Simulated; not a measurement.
All numbers below come from DFT PBE, scalar-relativistic, plane waves, PAW. All cells share a 420 eV cutoff and Γ-centred k meshes spaced about 0.3 Å⁻¹ or finer (0.25 for metals, 2π included). No spin polarisation.

Relaxed structures of Ta₂Al₅, with energies over the first row. Coordination counts all near atoms (those within 1.25 times the shortest distance at each site; a plus sign parts nearer from farther groups; a slash parts the counts of unlike sites).

```tsv
#	form	sites	V (Å³/atom)	coordination	ΔE (meV/atom)
1	Cmmm	Ta 4j; Al 8p, 2b	17.3	Ta 12, Al 10/9+1	0
2	C2/m	Ta 4i; Al 4h, 4i, 2a	16.6	Ta 12, Al 10/11/10+2	94
3	C2/m	Ta 4i; Al 4i, 4i, 2d	16.7	Ta 10+2, Al 10/10+4	104
4	I4/mmm	Ta 4d; Al 8h, 2a	18.0	Ta 10, Al 9+2/4+8	182
```

A further structure, relaxed alike:

```cif
data_structure
_symmetry_space_group_name_H-M 'C2/m'
_symmetry_Int_Tables_number 12
_cell_length_a 9.8339
_cell_length_b 5.6327
_cell_length_c 4.9254
_cell_angle_alpha 90.000
_cell_angle_beta 109.734
_cell_angle_gamma 90.000
_cell_volume 256.80
loop_
_atom_site_label
_atom_site_type_symbol
_atom_site_symmetry_multiplicity
_atom_site_Wyckoff_symbol
_atom_site_fract_x
_atom_site_fract_y
_atom_site_fract_z
_atom_site_occupancy
Ta1 Ta 4 i 0.74203 0.50000 0.97234 1
Al1 Al 2 c 0.00000 0.00000 0.50000 1
Al2 Al 4 g 0.00000 0.26047 0.00000 1
Al3 Al 4 f 0.75000 0.25000 0.50000 1
```

Task: Where does it fall in the ranking, and at what energy?

Result: It falls between rows 1 and 2, 56 meV/atom above row 1, with space group C2/m (No. 12) and 18.3 Å³/atom. Counting all near atoms, this cell has Ta 11, Al 10 and row 1 has Ta 12, Al 10/9+1. Ta is surrounded by 9 Al at 2.71–2.93 Å and 2 Ta at 2.83 Å; Al on a site of symmetry 2/m has 2 Ta at 2.71 Å and 8 Al at 2.83–2.87 Å; around Al on a site of symmetry 2 lie 6 Al at 2.70–2.93 Å and 4 Ta at 2.84 Å; around Al on a site of symmetry -1 lie 2 Ta at 2.74 Å, 6 Al at 2.82–2.83 Å and 2 Ta at 2.93 Å.

The k mesh leaves some 4 meV/atom of noise in the energy of each metallic cell. Spin–orbit coupling, which can matter for Ta, is left out. With atoms moved at random, row 1 (by 33 meV/atom) fell into a lower structure. Row 2, row 3, row 4 and the further cell had no clear such test and can be saddle points.

Wall times, where recorded: PBE cell relaxation (5 runs, 7 atoms), 2 to 3.6 min each on one thread; PBE phonon run, 13 min on 3 threads. They ran on Arm Neoverse N1. Launch command of the longest: `dft run input.yaml --threads 3 --pin off --max-ram 7680MiB --backend cpu --events-out ev --progress --plain --runs-dir out`. This isn't a like-for-like benchmark. The hosts were shared, and the program was a development build.
